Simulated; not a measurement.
Elements on the sites of an ideal fcc lattice, at a guessed lattice constant:

```xyz
12
Lattice="-3.8605 -3.8605 0.0000 0.0000 3.8605 3.8605 -3.8605 3.8605 -3.8605" Properties=species:S:1:pos:R:3 pbc="T T T"
Cu   -3.8605    1.9303   -1.9302
Cu   -3.8605    0.0000    0.0000
Cu   -3.8605    3.8605    0.0000
Rh   -1.9302    3.8604    1.9302
Ag   -1.9302    1.9302    0.0000
Ag   -5.7907    1.9303    0.0000
Ir   -1.9302   -1.9302    0.0000
Ir    0.0000    0.0000    0.0000
Ir   -5.7907    0.0000   -1.9302
Ir   -1.9302    0.0000    1.9302
Ir    0.0000    1.9302    1.9302
Ir   -3.8605    1.9302    1.9302
```

Cell and atoms were relaxed without symmetry on coarser meshes and computed once more. These are results of DFT PBE, scalar-relativistic, plane waves, PAW, not measurements.

Settings: cutoff 420 eV, Γ-centred mesh 7×7×5 on the computed 12-atom cell, Gaussian smearing of 0.10 eV; no spin polarisation.

The relaxation ran on 3×3×2 (shifted) and then 5×4×3 k points with a smearing of 0.1 eV, from sites shaken by 0.02 Å.

Question: What does the relaxation give?

Answer: A volume of 14.43 Å³/atom and no gap on the mesh. It lies 0.22 eV/atom above the elements' standard states (static lattices, no corrections for gases). The atoms leave their sites by 0.10 Å (root mean square) and 0.18 Å at most, and the cell stretches by up to 2.4 % at fixed volume.

```
Cu Rh Ag Ir
1.0
    -3.78361   -3.85468    0.00874
     0.00160    3.84455    3.94594
    -3.78661    3.86640   -3.96999
Cu Rh Ag Ir
3 1 2 6
Cartesian
  -3.7573 1.9553 -2.0812
  -3.7963 -0.0583 0.0497
  -3.7834 3.9144 -0.0425
  -1.8990 3.8238 2.0493
  -2.0480 1.9998 -0.0209
  -5.5431 1.8683 -0.0207
  -5.6759 1.9466 -3.9528
  -3.7731 -3.8244 0.0234
  -5.5866 0.0109 -2.0755
  -1.9201 0.0249 1.9320
  -3.7513 5.7427 -1.9290
  -3.7922 1.9303 2.1186
```

The final mesh leaves forces up to 0.12 eV/Å and stresses up to 0.4 GPa: the relaxation ran on a coarser mesh, so the cell's shape, its bonds and its energy belong partly to that mesh.

Spin-orbit coupling is left out, which matters for the bands of heavy elements.

Cost: 2 runs of about 4.6 core-minutes in all (earlier runs that led there not counted), on Intel Xeon Platinum 8559C (Emerald Rapids) (shared hosts).